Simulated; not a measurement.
YSb in the zincblende structure, relaxed with r2SCAN. It is cubic, F-43m (No. 216); conventional cell a = 6.937 Å, 41.72 Å³ an atom. Around Y lie 4 Sb at 3.00 Å; around Sb lie 4 Y at 3.00 Å.

The axes x, y and z are those of this cell:
```
Y Sb
1.0
     0.00000    3.46826    3.46826
     3.46826    0.00000    3.46826
     3.46826    3.46826    0.00000
Y Sb
1 1
Direct
  0.00000 0.00000 0.00000
  0.25000 0.25000 0.25000
```

Unstrained: The PBE gap is direct at X: 1.458 eV. The r2SCAN gap is direct at X: 1.752 eV. With HSE06 the gap is 2.101 eV and direct, at X. Meshes: PBE 6×6×6, r2SCAN 6×6×6, HSE06 4×4×4. Strains are changes of length per length, and xy shears are angles. After each strain the atoms were relaxed again with r2SCAN within the symmetry that the strain leaves, so tilts or polar shifts that break it weren't tested; points keep the names that they have in the unstrained zone. The cell comes from a prototype generator: it can be a known phase or a hypothetical one. Spin polarisation is off.

(1) Estimate what biaxial -0.34 % in x and y, z held does to the gap.

(2) For epitaxial -0.35 % in the plane normal to [111], how far does the free direction move, and what happens to the gap?

(3) Estimate what xy shear, engineering strain (angle) +5.36 % does to the gap.

Results:

(1) PBE: the gap goes from 1.458 to 1.439 eV (-0.019 eV). r2SCAN: the gap goes from 1.752 to 1.733 eV (-0.019 eV). HSE06: the gap goes from 2.101 to 2.080 eV (-0.021 eV). The r2SCAN energy rises by 0.2 meV an atom.

(2) The normal strain at zero normal stress is +0.48 %, 1.37 of the in-plane strain with the sign turned. PBE: the gap goes from 1.458 to 1.440 eV (-0.018 eV). r2SCAN: the gap goes from 1.752 to 1.734 eV (-0.018 eV). HSE06: the gap goes from 2.101 to 2.081 eV (-0.020 eV).

(3) PBE: the gap goes from 1.458 to 1.287 eV (-0.171 eV). r2SCAN: the gap goes from 1.752 to 1.573 eV (-0.179 eV). HSE06: the gap goes from 2.101 to 1.905 eV (-0.196 eV). The r2SCAN energy rises by 2.9 meV an atom.

Spin-orbit coupling is left out, which matters wherever the heavy atoms make up the band edges.

The meshes of the hybrids are coarse, so their gaps aren't converged to the digits shown.

Wall time of the runs with 2 atoms in the input: PBE single point (4 runs), 1.7 to 3.8 s each; r2SCAN single point (4 runs), 3.2 to 7.6 s each; HSE06 single point (4 runs), 26 to 48 s each. They ran on 2 to 4 threads of Intel Xeon Platinum 8488C (Sapphire Rapids), where recorded. The times give a sense of scale, and aren't a controlled comparison. Some hosts were shared, so the times are rough. The program was a development build.
